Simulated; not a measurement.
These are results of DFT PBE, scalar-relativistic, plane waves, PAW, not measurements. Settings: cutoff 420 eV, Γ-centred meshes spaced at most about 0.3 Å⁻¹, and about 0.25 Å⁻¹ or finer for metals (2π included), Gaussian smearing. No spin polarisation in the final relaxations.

Each of these unrelaxed guesses is relaxed in cell and atoms within its symmetry. A guess keeps its type if space group and coordination stay and the shape of the cell changes little (axis ratios within about 15 %, angles within 6°); the volume may change.

1. CoW2 (collinear spin from parallel moments)

```
Co W
1.0
     4.83814    0.00000    0.00000
    -2.41907    4.18995    0.00000
     0.00000    0.00000    4.45147
Co W
2 4
Direct
  0.66667 0.33333 0.00000
  0.33333 0.66667 0.00000
  0.00000 0.00000 0.00000
  0.33333 0.00000 0.50000
  0.00000 0.33333 0.50000
  0.66667 0.66667 0.50000
```

2. Ti3Al2N5 (collinear spin from parallel moments)

```
Ti Al N
1.0
     1.64305    0.94862   13.41546
    -1.64305    0.94862   13.41546
     0.00000   -1.89723   13.41546
Ti Al N
3 2 5
Direct
  0.00000 0.00000 0.00000
  0.60000 0.60000 0.60000
  0.40000 0.40000 0.40000
  0.20000 0.20000 0.20000
  0.80000 0.80000 0.80000
  0.30000 0.30000 0.30000
  0.90000 0.90000 0.90000
  0.50000 0.50000 0.50000
  0.10000 0.10000 0.10000
  0.70000 0.70000 0.70000
```

3. InC3S

```
In C S
1.0
     5.35271    0.00000    0.00000
     0.00000    2.00116    3.71614
     0.00000   -2.00116    3.71614
In C S
1 3 1
Direct
  0.50000 0.34381 0.34381
  0.28675 0.01613 0.01613
  0.71325 0.01613 0.01613
  0.50000 0.62415 0.62415
  0.00000 0.66645 0.66645
```

4. LiSi2N2

```
Li Si N
1.0
    -1.93327    1.93327    4.69034
     1.93327   -1.93327    4.69034
     1.93327    1.93327   -4.69034
Li Si N
1 2 2
Direct
  0.00000 0.00000 0.00000
  0.75000 0.25000 0.50000
  0.25000 0.75000 0.50000
  0.38600 0.38600 0.00000
  0.61400 0.61400 0.00000
```

5. Ti3W2

```
Ti W
1.0
     2.80901    0.00000    0.00000
    -1.40451    2.43267    0.00000
     0.00000    0.00000   22.66891
Ti W
6 4
Direct
  0.33333 0.66667 0.95000
  0.33333 0.66667 0.35000
  0.33333 0.66667 0.55000
  0.66667 0.33333 0.05000
  0.66667 0.33333 0.45000
  0.66667 0.33333 0.65000
  0.33333 0.66667 0.75000
  0.33333 0.66667 0.15000
  0.66667 0.33333 0.85000
  0.66667 0.33333 0.25000
```

6. Y2Si2F

```
Y Si F
1.0
    -2.08449    2.08449    4.94904
     2.08449   -2.08449    4.94904
     2.08449    2.08449   -4.94904
Y Si F
2 2 1
Direct
  0.37100 0.37100 0.00000
  0.62900 0.62900 0.00000
  0.75000 0.25000 0.50000
  0.25000 0.75000 0.50000
  0.00000 0.00000 0.00000
```

Question: Which keep their type?

Answer: Guesses 1, 2 and 5 keep their type.

| guess | kept | start group | end group | V start (Å³/atom) | V end | b/a and c/a, end over start | nearest neighbours start | nearest neighbours end |
| --- | --- | --- | --- | --- | --- | --- | --- | --- |
| 1 | yes | P-62m | P-62m | 15.0 | 14.4 | 1.00, 1.00 | Co 12, W 12 | Co 12, W 12 |
| 2 | yes | R-3m | R-3m | 12.5 | 9.2 | 1.00, 1.01 | Al 6, N 6, Ti 6 | Al 6, N 6, Ti 6 |
| 3 | no | Amm2 | Amm2 | 15.9 | 23.0 | 2.98, 3.92 | C 1/3, In 1, S 8 | C 2, In 3, S 2 |
| 4 | no | I4/mmm | I4/mmm | 14.0 | 11.7 | 1.00, 0.85 | Li 16, N 5, Si 4 | Li 2, N 5, Si 4 |
| 5 | yes | P-3m1 | P-3m1 | 15.5 | 16.8 | 1.00, 1.05 | Ti 12, W 12 | Ti 12, W 12 |
| 6 | no | I4/mmm | I4/mmm | 17.2 | 20.4 | 1.00, 1.88 | F 18, Si 4, Y 5 | F 8, Si 8, Y 8 |

Neighbours count within 15 % of an atom's shortest distance; end groups are read at 0.02 Å (0.05 Å in metals).

Weakly bound directions are ill-defined at this level, which has no dispersion term (InC3S Amm2). These runs have no spin–orbit coupling, which can matter for W. In InC3S Amm2, LiSi2N2 I4/mmm an odd number of electrons in the primitive cell allows no gap without spin; a larger cell or a magnetic state could open one. Trial moments died out on the coarse mesh in CoW2 P-62m; another magnetic start might hold. Cells relaxed within their symmetry can be saddle points.

In counts of neighbours, a slash parts the counts of unlike sites.

Wall-clock times, where recorded: PBE single point (6 atoms), 9.8 s on 4 threads; PBE cell relaxation (6 runs, 5 to 10 atoms), 31 s to 3.2 min each on 1 to 4 threads. They ran on various AMD EPYC, Arm Neoverse and Intel Xeon processors. Launch command of the longest: `dft run input.yaml --threads 1 --pin off --max-ram 2560MiB --backend cpu --events-out ev --progress --plain --runs-dir out`. The times give a sense of scale, and aren't a controlled comparison. The hosts were shared with other jobs. The program was a development build.
